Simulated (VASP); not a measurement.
Here is a VASP 6.6.1 calculation.

The input INCAR:

```
ALGO     = Fast           # electronic algorithm
EDIFF    = 1E-6           # SCF threshold, eV
EDIFFG   = -0.005         # ionic threshold
ENCUT    = 600            # plane-wave cutoff, eV
GGA      = PE             # functional
IBRION   = 2              # ionic algorithm
ISIF     = 3              # what is computed and relaxed
ISMEAR   = -1             # smearing method
LASPH    = T              # aspherical terms in the spheres
LCHARG   = F              # write CHGCAR
LREAL    = F              # projectors in reciprocal space
LWAVE    = F              # write WAVECAR
NELM     = 80             # most SCF steps
NSW      = 80             # ionic steps
PREC     = Accurate       # precision mode
SIGMA    = 0.02           # smearing width, eV
```

The input KPOINTS:

```
k-points
0
Gamma
  6 6 6
```

File POSCAR:

```
SnS2
1.0
    0.0000000000      3.0487131999      3.0487131999
    3.0487131999      0.0000000000      3.0487131999
    3.0487131999      3.0487131999      0.0000000000
Sn S
1 2
Direct
    0.0000000000      0.0000000000      0.0000000000
    0.2500000000      0.2500000000      0.2500000000
    0.7500000000      0.7500000000      0.7500000000
```

Potentials or basis: VASP PAW PBE potentials, release 64 (Sn_d, S).

Command:

```console
$ cat potpaw_PBE.64/Sn_d/POTCAR potpaw_PBE.64/S/POTCAR > POTCAR
$ mpirun -np 1 vasp_std > vasp.out
```

(1) What does it give for the space group after relaxing (to 0.05 Å)?

(2) Estimate the relaxed volume.

Answers

(1) Fm-3m (No. 225).

(2) 22.84 Å³/atom.

Caveat: the volume moved by over 15 % at a fixed basis, so the end points are rough.

The PBE cell relaxation behind this (3 atoms in its input) needed 54 s of wall time on one MPI rank of Intel Xeon 6975P-C (Granite Rapids). The host was shared, so the time is rough.
